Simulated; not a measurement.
**BeZn3Se4 (I-42m)**

These are results of DFT PBE, scalar-relativistic, plane waves, PAW, not measurements.

Settings: cutoff 420 eV, Γ-centred mesh 8×8×8 on the computed 8-atom cell, Gaussian smearing of 0.02 eV; no spin polarisation.

The structure is relaxed at this level of theory with its symmetry kept, and needn't be the ground state of this composition.

Space group I-42m (No. 121), tetragonal, a = 5.595 Å, c = 11.155 Å. Be is surrounded by 4 Se at 2.26 Å; Zn on a site of symmetry -4 has 4 Se at 2.47 Å; Zn on a site of symmetry -42m has 4 Se at 2.49 Å; Se is surrounded by 1 Be at 2.26 Å and 3 Zn at 2.47–2.49 Å.

| Property | Result |
| --- | --- |
| Volume per atom | 21.83 Å³ |
| Formation energy from the elements' standard states (uncorrected) | -0.723 eV/atom |
| Kohn–Sham band gap | 1.74 eV, direct at Γ |
| Orbital (Löwdin) character of the top 1 eV of the valence band | Se 4p 90 %, unprojected 4 % |
| Orbital (Löwdin) character of the lowest 1 eV of the conduction band | Zn 4s 49 %, Se 4p 20 %, Se 4s 18 %, Be 2s 7 %, unprojected 7 % |
| Electron masses at the edge by direction of the standard setting (m_e; one valley, along these axes only; no spin-orbit coupling) | x: 0.13; y: 0.13; z: 0.14 |
| Hole masses at the edge by direction of the standard setting (m_e; one valley, along these axes only; no spin-orbit coupling) | x: 0.64, 0.13; y: 0.64, 0.13; z: 0.59, 0.59 |
| Bulk modulus | 61 GPa |
| Its pressure derivative | 4.4 |
| Bader charge by site (e) | Be (1 in the cell) 1.57, Zn (2 in the cell) 0.74, Zn (1 in the cell) 0.75, Se (4 in the cell) -0.95 |

The cell was found from a proposed guess, not taken from experiment. Kohn–Sham gaps at this level usually fall short of measured ones. Löwdin shares on free-atom orbitals overweight diffuse shells in the empty bands.

Wall time of the runs with 8 atoms in the input, where recorded: PBE cell relaxation (2 runs), 32 s to 4.1 min each; PBE single point, 6.4 min. They ran on one thread of Intel Xeon at 2.7 GHz. Launch command: `dft run input.yaml --threads 1 --pin off --max-ram 2560MiB --backend cpu --events-out ev --progress --plain --runs-dir out`. This isn't a like-for-like benchmark. The hosts were shared, so the times are rough. The program was a development build.
